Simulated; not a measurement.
## Ba3Ga2S6: ¹³⁵Ba NMR of the central transition

Cell: a refined structure from the COD, ions relaxed with PBE at fixed cell.

Space group C2/c (No. 15); a = 9.0890, b = 14.4770, c = 9.0280 Å, β = 91.81°.

| site | Wyckoff | site symmetry | x | y | z |
| --- | --- | --- | --- | --- | --- |
| Ba1 | 8f | 1 | 0.4049 | 0.8617 | 0.4917 |
| Ba5 | 4e | 2 | 0.5000 | 0.5357 | 0.2500 |
| Ga | 8f | 1 | 0.8176 | 0.1624 | 0.9303 |
| S11 | 8f | 1 | 0.5631 | 0.6412 | 0.9580 |
| S15 | 8f | 1 | 0.3207 | 0.9524 | 0.1694 |
| S19 | 8f | 1 | 0.7230 | 0.8082 | 0.6686 |

One atom of each set is listed; the run and its k-mesh use a cell of 22 atoms with edges of 8.55, 8.55, 9.03 Å.

Computed with an electronic-structure code: DFT, r2SCAN, plane waves and PAW, scalar-relativistic, 500 eV cutoff, Γ-centred 4×4×3 k-points, Fermi–Dirac smearing 0.02 eV.

¹³⁵Ba has I = 3/2 and Q = 153.0 mb (Pyykkö 2018); at 35.2 T its Larmor frequency is ν₀ = 149.9 MHz (from the bare nuclear moment; shielding lowers the observed one by a per cent or two). Only the quadrupole interaction is simulated: positions count from each site's isotropic chemical shift, and shift anisotropy, dipolar and J coupling are left out.

**Question.** What does the ¹³⁵Ba spectrum (static powder) show for each site?

**Answer.** 

```tsv
site	first shell	C_Q (MHz)	η	P_Q (MHz)	δ_QIS (ppm)	breadth (kHz)
Ba1	7 S at 3.11–3.40 Å	27.4	0.38	28.0	-874	874
Ba5	8 S at 3.12–3.45 Å	30.6	0.81	33.8	-1274	1419
```

δ_QIS = −(ν_Q²/30ν₀²)[I(I+1) − 3/4](1 + η²/3) × 10⁶ ppm with ν_Q = 3|C_Q|/[2I(2I−1)]; it falls as 1/B₀² in ppm, and the breadth as 1/B₀ in kHz.

The largest force is 0.3 eV/Å, so the atoms aren't at the calculated equilibrium and relaxing them would move these values. Without spin–orbit coupling (the program notes it for Ba) the gradients can shift by some per cent, and by up to a factor of two, as the program warns.

Run time: the run behind this (22 atoms in its input) took 3.9 min of wall time on one thread of Arm Neoverse V2. The command was `dft run input.yaml --threads 1 --pin off --max-ram 3072MiB --backend cpu --events-out ev --progress --plain --runs-dir out`. The host was shared, and the program was a development build.
